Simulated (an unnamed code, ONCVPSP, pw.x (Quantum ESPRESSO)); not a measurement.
# Equation-of-state test of one ONCV potential (lithium (Li))

| Property | Result |
| --- | --- |
| Element | lithium (Li) |
| Generator | ONCVPSP 4.0.1.1 (patched build) |
| Type | optimised norm-conserving Vanderbilt (ONCV) |
| Functional | LDA (Perdew-Wang 92) |
| Relativity | scalar-relativistic |
| Frozen core | none |
| Valence charge | 3 |
| Reference configuration | 1s2 2s1 |
| Partial waves | 1s+2s: rc 0.90 bohr, ncon 3, nbas 6, qcut 11.3 1/bohr, 2 projectors; p scattering state at 0.46 Ha: rc 0.80 bohr, ncon 4, nbas 7, qcut 9 1/bohr, 1 projector; d scattering state at 0.21 Ha: rc 0.85 bohr, ncon 4, nbas 8, qcut 12.6 1/bohr, 2 projectors, debl 2.9 Ha |
| Local potential | polynomial inside 0.50 bohr (lpopt 5, dvloc0 2 Ha) |
| Core correction | none |

Atomic tests: cutoffs needed: 49 Ha and 58 Ha (the cutoffs (Ha) at which the residual kinetic energy of the hardest occupied pseudo-wave falls to 1 and 0.1 mHa per electron); ghost test: no bound ghost flagged; no localised positive-energy state flagged; largest excitation error: +493 meV (all-electron minus pseudo) for 1s1 2s1, out of 4 test configurations.

Crystal test: bcc Li in pw.x 7.5, no spin, 14³ k-points, Fermi–Dirac smearing 0.01 Ry, cutoffs 135/540 Ry. The lattice is a test structure that the element need not adopt, and mesh and smearing are coarse.

pw.x input:

```
&control
  calculation='scf', prefix='x', pseudo_dir='./', outdir='./tmp', tstress=.true., disk_io='none'
/
&system
  ibrav=0, nat=1, ntyp=1, ecutwfc=135, ecutrho=540, nbnd=8,
  occupations='smearing', smearing='fd', degauss=0.01
/
&electrons
  conv_thr=1e-09, mixing_beta=0.4, electron_maxstep=70
/
ATOMIC_SPECIES
Li 1.0 Li.UPF
CELL_PARAMETERS angstrom
  -1.68354952 1.68354952 1.68354952
  1.68354952 -1.68354952 1.68354952
  1.68354952 1.68354952 -1.68354952
ATOMIC_POSITIONS crystal
Li 0.0000 0.0000 0.0000
K_POINTS automatic
14 14 14 0 0 0
```

```bash
pw.x < Li.scf.in > Li.scf.out
```

Problem. How does the run end?

Solution. It converges; the pressure is -0.02 GPa against -0.02 GPa from all-electron LAPW.  The log shows:

```
Message from routine setup:
     using ibrav=0 with symmetry is DISCOURAGED, use correct ibrav instead
     lattice parameter (alat)  =       5.5104  a.u.
     unit-cell volume          =     128.8055 (a.u.)^3
     number of electrons       =         3.00
     number of Kohn-Sham states=            8
     kinetic-energy cutoff     =     135.0000  Ry
     charge density cutoff     =     540.0000  Ry
     scf convergence threshold =      1.0E-09
     Exchange-correlation= SLA  PW   NOGX NOGC
     number of k points=   104  Fermi-Dirac smearing, width (Ry)=  0.0100
     iteration #  1     ecut=   135.00 Ry     beta= 0.40
     total energy              =     -14.61469489 Ry
     estimated scf accuracy    <       0.00034988 Ry
     iteration #  2     ecut=   135.00 Ry     beta= 0.40
     total energy              =     -14.61464882 Ry
     estimated scf accuracy    <       0.00010734 Ry
     iteration #  3     ecut=   135.00 Ry     beta= 0.40
     total energy              =     -14.61465716 Ry
     estimated scf accuracy    <       0.00000155 Ry
     iteration #  4     ecut=   135.00 Ry     beta= 0.40
     total energy              =     -14.61465724 Ry
     estimated scf accuracy    <          7.1E-09 Ry
     iteration #  5     ecut=   135.00 Ry     beta= 0.40
     the Fermi energy is     0.9789 ev
!    total energy              =     -14.61465724 Ry
     estimated scf accuracy    <          5.4E-10 Ry
     smearing contrib. (-TS)   =      -0.00220685 Ry
     The total energy is F=E-TS. E is the sum of the following terms:
     one-electron contribution =     -10.05250418 Ry
     hartree contribution      =       3.93977274 Ry
     xc contribution           =      -3.35220341 Ry
     ewald contribution        =      -5.14751555 Ry
     convergence has been achieved in   5 iterations
          total   stress  (Ry/bohr**3)                   (kbar)     P=       -0.22
     Message from routine punch:
     Nothing written, as per user request (disk_io='none')
```

Cost: one of the runs behind this, made with ONCVPSP, needed 4.2 s on one thread of Arm Neoverse N1. Launch command: `oncvpsp.x < Li.dat > Li.out`. The machine was shared with other jobs, which can slow a run.
